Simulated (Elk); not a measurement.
# Band table of Au (bcc type), speed of light × 3

```
CELL_PARAMETERS angstrom
-1.64943 1.64943 1.64943
1.64943 -1.64943 1.64943
1.64943 1.64943 -1.64943
ATOMIC_POSITIONS crystal
Au 0.00000 0.00000 0.00000
```

This is a prototype cell at a chosen volume, and whether it is the ground state is a separate question.

Computed with Elk 11.2.3 (with local patches); functional PBE, with spin–orbit coupling. Settings: a Γ-centred 16×16×16 k mesh, Fermi–Dirac smearing of 0.082 eV, R·Kmax = 7.5, lmax = 8, sphere radii Au 2.56 bohr, no spin polarisation. Methods: all-electron APW+lo with Dirac cores.

This run: bcc, speed of light scaled by 3.

The speed of light is scaled for the sake of the experiment; factors under 1 make relativity stronger than in nature.

Elk adds spin–orbit coupling in a second variation, which leaves splittings of heavy p states low (gaps of thallium halides came out 0.2 eV above those of Dirac's equation). Elk's basis wasn't converged run by run.

Path points, in fractions of the reciprocal vectors: Γ (0.000, 0.000, 0.000), H (0.500, -0.500, 0.500), N (0.000, 0.000, 0.500), P (0.250, 0.250, 0.250). The distance column jumps between branches of the path. Levels in eV from the Fermi level; bands 21 to 36, counted from the lowest band of the run. The gap is zero.

```
# k(1/Å) point b21 b22 b23 b24 b25 b26 b27 b28 b29 b30 b31 b32 b33 b34 b35 b36
0.000 Γ -8.00 -8.00 -5.91 -5.91 -5.91 -5.91 -5.81 -5.81 -4.17 -4.17 -4.17 -4.17 15.50 15.50 15.50 15.50
0.272 - -7.67 -7.67 -5.88 -5.88 -5.84 -5.84 -5.73 -5.73 -4.35 -4.35 -4.08 -4.08 15.16 15.16 15.91 15.91
0.544 - -6.82 -6.82 -5.78 -5.78 -5.72 -5.72 -5.42 -5.42 -4.89 -4.89 -3.80 -3.80 14.55 14.55 16.34 16.34
0.816 - -6.11 -6.11 -5.64 -5.64 -5.50 -5.50 -5.42 -5.42 -4.90 -4.90 -2.88 -2.88 13.98 13.98 14.14 14.14
1.088 - -6.38 -6.38 -6.21 -6.21 -4.98 -4.98 -4.91 -4.91 -4.30 -4.30 -0.86 -0.86 11.76 11.76 11.91 11.91
1.360 - -7.02 -7.02 -6.80 -6.80 -4.26 -4.26 -4.19 -4.19 -3.69 -3.69 1.86 1.86 9.07 9.07 9.22 9.22
1.633 - -7.44 -7.44 -7.36 -7.36 -3.52 -3.52 -3.46 -3.46 -3.26 -3.26 4.74 4.74 7.08 7.08 7.23 7.23
1.905 H -7.58 -7.58 -7.58 -7.58 -3.17 -3.17 -3.17 -3.17 -3.04 -3.04 6.23 6.23 6.46 6.46 6.46 6.46
2.174 - -7.43 -7.43 -7.38 -7.38 -3.66 -3.66 -3.48 -3.48 -3.09 -3.09 5.73 5.73 5.94 5.94 7.13 7.13
2.443 - -7.07 -7.07 -6.78 -6.78 -4.75 -4.75 -4.25 -4.25 -3.01 -3.01 4.21 4.21 5.29 5.29 8.89 8.89
2.713 - -6.97 -6.97 -5.86 -5.86 -5.80 -5.80 -4.67 -4.67 -2.91 -2.91 2.29 2.29 4.95 4.95 11.02 11.02
2.982 - -7.30 -7.30 -6.58 -6.58 -4.70 -4.70 -4.42 -4.42 -2.82 -2.82 0.46 0.46 4.83 4.83 12.09 12.09
3.251 N -7.50 -7.50 -6.84 -6.84 -4.21 -4.21 -3.98 -3.98 -2.79 -2.79 -0.48 -0.48 4.81 4.81 11.77 11.77
3.521 - -7.36 -7.36 -6.75 -6.75 -4.28 -4.28 -4.01 -4.01 -3.17 -3.17 -1.93 -1.93 6.72 6.72 12.21 12.21
3.790 - -7.08 -7.08 -6.53 -6.53 -4.40 -4.40 -4.16 -4.16 -4.06 -4.06 -4.02 -4.02 10.20 10.20 13.39 13.39
4.060 - -7.05 -7.05 -6.22 -6.22 -5.55 -5.55 -4.97 -4.97 -4.42 -4.42 -4.11 -4.11 13.59 13.59 14.88 14.88
4.329 - -7.68 -7.68 -5.99 -5.99 -5.85 -5.85 -5.63 -5.63 -4.27 -4.27 -4.16 -4.16 15.31 15.31 15.53 15.53
4.598 Γ -8.00 -8.00 -5.91 -5.91 -5.91 -5.91 -5.81 -5.81 -4.17 -4.17 -4.17 -4.17 15.50 15.50 15.50 15.50
4.873 - -7.67 -7.67 -5.97 -5.97 -5.92 -5.92 -5.56 -5.56 -4.22 -4.22 -4.20 -4.20 15.46 15.46 15.47 15.47
5.148 - -6.87 -6.87 -6.17 -6.17 -6.14 -6.14 -4.56 -4.56 -4.28 -4.28 -4.23 -4.23 14.31 14.31 14.36 14.36
5.423 - -6.42 -6.42 -6.42 -6.42 -6.05 -6.05 -4.24 -4.24 -4.18 -4.18 -2.65 -2.65 12.19 12.19 12.28 12.28
5.698 - -6.55 -6.55 -6.54 -6.54 -5.54 -5.54 -4.12 -4.12 -4.06 -4.06 -0.03 -0.03 9.29 9.29 10.06 10.06
5.973 - -6.44 -6.44 -6.43 -6.43 -5.58 -5.58 -3.99 -3.99 -3.95 -3.95 3.03 3.03 7.03 7.03 8.12 8.12
6.248 P -6.16 -6.16 -6.16 -6.16 -6.10 -6.10 -3.93 -3.93 -3.93 -3.93 5.84 5.84 6.46 6.46 6.55 6.55
6.523 - -6.75 -6.75 -5.88 -5.88 -5.79 -5.79 -4.01 -4.01 -3.95 -3.95 5.34 5.34 5.39 5.39 5.59 5.59
6.798 - -6.89 -6.89 -5.86 -5.86 -5.76 -5.76 -4.02 -4.02 -3.94 -3.94 4.89 4.89 4.93 4.93 5.61 5.61
7.072 - -6.33 -6.33 -6.27 -6.27 -6.21 -6.21 -3.80 -3.80 -3.78 -3.78 5.10 5.10 5.17 5.17 5.79 5.79
7.347 - -6.90 -6.90 -6.88 -6.88 -5.14 -5.14 -3.51 -3.51 -3.47 -3.47 5.65 5.65 5.75 5.75 6.05 6.05
7.622 - -7.39 -7.39 -7.39 -7.39 -3.79 -3.79 -3.26 -3.26 -3.19 -3.19 6.10 6.10 6.27 6.27 6.32 6.32
7.897 H -7.58 -7.58 -7.58 -7.58 -3.17 -3.17 -3.17 -3.17 -3.04 -3.04 6.23 6.23 6.46 6.46 6.46 6.46
9.547 P -6.16 -6.16 -6.16 -6.16 -6.10 -6.10 -3.93 -3.93 -3.93 -3.93 5.84 5.84 6.46 6.46 6.55 6.55
9.785 - -6.55 -6.55 -6.36 -6.36 -5.51 -5.51 -4.00 -4.00 -3.94 -3.94 4.36 4.36 5.19 5.19 7.92 7.92
10.023 - -6.86 -6.86 -6.75 -6.75 -4.62 -4.62 -4.10 -4.10 -3.95 -3.95 2.30 2.30 4.86 4.86 10.21 10.21
10.261 - -7.32 -7.32 -6.82 -6.82 -4.18 -4.18 -3.97 -3.97 -3.53 -3.53 0.50 0.50 4.80 4.80 11.45 11.45
10.499 N -7.50 -7.50 -6.84 -6.84 -4.21 -4.21 -3.98 -3.98 -2.79 -2.79 -0.48 -0.48 4.81 4.81 11.77 11.77
```

Cost: the Elk run behind this took 1.9 min of wall time on one thread of Arm Neoverse V2. The command was `OMP_NUM_THREADS=1 elk`. The host was shared with other jobs, which can slow a run.
